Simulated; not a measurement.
## InF: convergence with k mesh

Input of the first run (k mesh 3 × 3 × 3); the others differ in this setting and in those tied to it:

input.yaml

```yaml
crystal:
  lattice:
    - [1.54153449, 0.89000535, 4.99023475]
    - [-1.54153449, 0.89000535, 4.99023475]
    - [0.0, -1.78001071, 4.99023475]
  atoms:
    - { symbol: In, position: [0.488022, 0.50779, 0.504057] }
    - { symbol: F, position: [-0.005385, 0.01071, -0.00852] }
hamiltonian:
  xc: pbesol
  pseudopotentials: { kind: paw }
kpoints:
  mp_grid: { grid: [3, 3, 3] }
scf:
  occupations: { method: gaussian, width: 0.1 }
output:
  forces: true
  stress: true
  eigenvalues: true
```

Potentials or basis: built-in PAW.

Launch:

```sh
$ dft run input.yaml --threads 2 --pin off --max-ram 5632MiB --backend cpu --events-out ev --progress --plain --runs-dir out
```

The cell isn't the ideal one: atoms moved at random, drawn with an rms of 0.05 Å.

The cell was built by a generator and needn't be a form met in nature.

Hardware: 2 threads of Arm Neoverse V2 (shared host).

```
      k mesh  energy less the tightest run, at zero smearing (meV/atom)  pressure (GPa)  largest force (eV/Å)  gap on the mesh (eV)  SCF cycles  CPU time (s)  peak memory (GiB)
   3 × 3 × 3                                                     111.73           -5.69                 0.075                 0.840           7           1.1               0.27
   4 × 4 × 4                                                     -25.59           -8.42                 0.062                     -           9           1.9               0.29
   5 × 5 × 5                                                      52.86           -8.51                 0.067                 0.273           6           2.9               0.32
   6 × 6 × 6                                                     -19.12           -9.63                 0.072                 0.000           7           5.3               0.35
   7 × 7 × 7                                                       5.32           -8.81                 0.069                 0.131           6             7               0.39
   9 × 9 × 9                                                      -6.85           -9.22                 0.070                 0.000           8            16               0.49
11 × 11 × 11                                                      -2.35           -8.99                 0.070                 0.000           7            29               0.67
14 × 14 × 14                                                      -2.00           -9.04                 0.070                 0.000           7            60                1.1
16 × 16 × 16                                                       0.00           -8.94                 0.070                 0.000           6            83                1.5
```

Against the tightest run, the largest force stays within 0.005 eV/Å from 5 × 5 × 5 on; the gap on the mesh stays within 0.01 eV from 9 × 9 × 9 on. Not settled before the last step: the energy (to 1 meV/atom), the pressure (to 0.1 GPa). Meshes of other sizes hit other points, so gaps and Fermi surfaces needn't settle smoothly. The tightest run that finished is the yardstick and may itself not be fully converged.

Caveat, for the tightest run too: the pressure holds a Pulay correction of +0.4 GPa for the finite cutoff; the PAW data sets come from PBE, with cores solved anew for the run's functional, which leaves a small shift of forces and pressure.
